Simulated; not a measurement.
An input:

```yaml
crystal:
  lattice:
    - [2.7984670092, 0.0, 0.0]
    - [0.0, 2.7984670092, 0.0]
    - [0.0, 0.0, 2.7984670092]
  atoms:
    - { symbol: Zn, position: [0.0, 0.0, 0.0] }
hamiltonian:
  xc: blyp
  pseudopotentials:
    kind: paw
    paw:
      Zn: "pseudopotentials/Zn.paw"
basis:
  ecutwfc: 420
  fft_grid_basis: typed
kpoints:
  mp_grid: { grid: [13, 13, 13], shift: [0, 0, 0] }
magnetization:
  spin_polarized: false
scf:
  occupations: { method: fermi_dirac, width: 0.1 }
  lower_state_search: "off"
output:
  stress: true
```

Output

```
Engine: dft, x86_64-unknown-linux-gnu
Pseudopotentials: kind: paw
Pseudopotential: Zn, paw, valence charge 12, recommended cutoff 420 eV (normal) 
Functional definition: BLYP
  parameter beta = 0.0042
  parameter a = 0.04918
  parameter b = 0.132
  parameter c = 0.2533
  parameter d = 0.349
  exchange = b88_x(beta = beta)
  correlation = lyp_c(a = a, b = b, c = c, d = d)
Crystal: 1 atoms, lattice volume = 21.916 Å³
Basis set: ecut = 420 eV, 437 PW (Γ), exchange–correlation on 40×40×40 points (8 copies of the dense FFT grid, shifted against one another)
Bands: 10, of which v1, the nominal top of the filled ones, is band 6 counted from 1 (5 counted from 0)
Symmetry: 48 space group operations
Space group: Pm-3m (ITA 221), of the structure as read, at distance tolerance 2.8e-5 Å
k-points: 84 of 2197
Non-local potential: Zn, projectors of the file, l = 0: 2, l = 1: 2, l = 2: 3, l = 3: 1
PAW form: soft (Blöchl's): semilocal exchange-correlation on the pseudo side does not see the compensation charge
PAW frozen core: Zn, regenerated for the run's functional, and the local potential with it (the file was generated under x = pbe(κ = 0.804, μ = 0.2195149727645171), c = pbe(β = 0.06672455060314922))
PAW one-centre angular grid: Zn, 590 points (default); XC on 64 Gauss nodes
Initial density: superposition of atomic densities (neutral atoms: chi_scale 0, normalization atom), corrected by the library's trained network
Initial wavefunctions: pseudopotential atomic-orbital guess
Functional: x = b88, c = lyp
SCF iter   1: F=—  HF=-3328.375673 eV  |F-HF|=—  |Δ(HF+E_count)|=         —  Δρ=5.22e-3  dr2=9.18e-3  ethr=1.77e-3  ⟨swp⟩=5.3  Hψ=5370  notcnv=0
SCF iter   2: F=—  HF=-3328.374634 eV  |F-HF|=—  |Δ(HF+E_count)|=   1.04e-3  Δρ=4.30e-3  dr2=3.81e-3  ethr=7.65e-5  ⟨swp⟩=1.0  Hψ=1512  notcnv=0
SCF iter   3: F=—  HF=-3328.374989 eV  |F-HF|=—  |Δ(HF+E_count)|=   3.55e-4  Δρ=2.75e-3  dr2=1.71e-3  ethr=3.17e-5  ⟨swp⟩=2.0  Hψ=1286  notcnv=0
SCF iter   4: F=—  HF=-3328.374346 eV  |F-HF|=—  |Δ(HF+E_count)|=   6.43e-4  Δρ=6.71e-4  dr2=7.60e-5  ethr=1.42e-5  ⟨swp⟩=2.0  Hψ=1241  notcnv=0
SCF iter   5: F=—  HF=-3328.374343 eV  |F-HF|=—  |Δ(HF+E_count)|=   2.79e-6  Δρ=1.83e-4  dr2=4.70e-6  ethr=6.33e-7  ⟨swp⟩=2.0  Hψ=1342  notcnv=0
SCF iter   6: F=—  HF=-3328.374344 eV  |F-HF|=—  |Δ(HF+E_count)|=   7.35e-7  Δρ=1.32e-4  dr2=2.18e-6  ethr=3.91e-8  ⟨swp⟩=1.3  Hψ=862  notcnv=0
SCF iter   7: F=—  HF=-3328.374343 eV  |F-HF|=—  |Δ(HF+E_count)|=   7.72e-7  Δρ=2.99e-5  dr2=1.20e-7  ethr=1.82e-8  ⟨swp⟩=2.0  Hψ=1226  notcnv=0
SCF iter   8: F=-3328.374343 eV  HF=-3328.374343 eV  |F-HF|=1.37e-9  |Δ(HF+E_count)|=   4.28e-8  Δρ=3.31e-6  dr2=1.27e-9  ethr=8.33e-10  ⟨swp⟩=4.0  Hψ=2666  notcnv=0
SCF 1 converged in 8 iterations: F = -3328.374343 eV  dr2 = 1.27e-9
SCF converged after 8 iterations
Free energy (F): -3328.374343 eV
Harris-Foulkes:  -3328.374343 eV  (|F-HF|=1.37e-9)
Internal energy: -3328.363654 eV  (E = F + TS)
E sigma→0 (E₀):  -3328.368999 eV
Entropy (-TS):   -0.010689 eV (-10.689 meV/atom)
Fermi energy:    6.753464 eV
--- Per-component energies (eV) ---
  E_band       = 3.941569
  E_kinetic    = 130.051381
  E_local      = -1794.776486  (includes V_loc(G=0)·N_el)
  E_nonlocal   = 608.217602
  E_hartree    = 750.775531
  E_xc         = -135.381686
  E_vxc        = -49.716239  (∫ρ·V_xc dr)
  E_paw        = -1836.023656  (= ΣΔE_a)
  E_vpaw       = -391.387328  (= ΣTr[D̂ρ^β])
  E_aug_tail   = -0.000353  (compensation charges beyond the density's cutoff)
  E_ewald      = -1051.160365
  E_core_change = -0.065622  (= ΣΔE_core)
  E_smearing   = -0.010689  (= −TS)
  E_closure    = 0.000000  (closes the sum)
  Σ components = -3328.374343   (vs F -3328.374343, Δ=0.00e0)
--- Stress (GPa, compression-positive) ---
       -1.816194      -0.000000      -0.000000
       -0.000000      -1.816194       0.000000
        0.000000       0.000000      -1.816194
  P = ⅓ Tr σ = -1.8162 GPa (-18.162 kbar)
```

The BLYP equation of state behind this took 0.42 s of wall time on 2 threads of Intel Xeon 6975P-C (Granite Rapids). The host was shared, and the program was a development build.
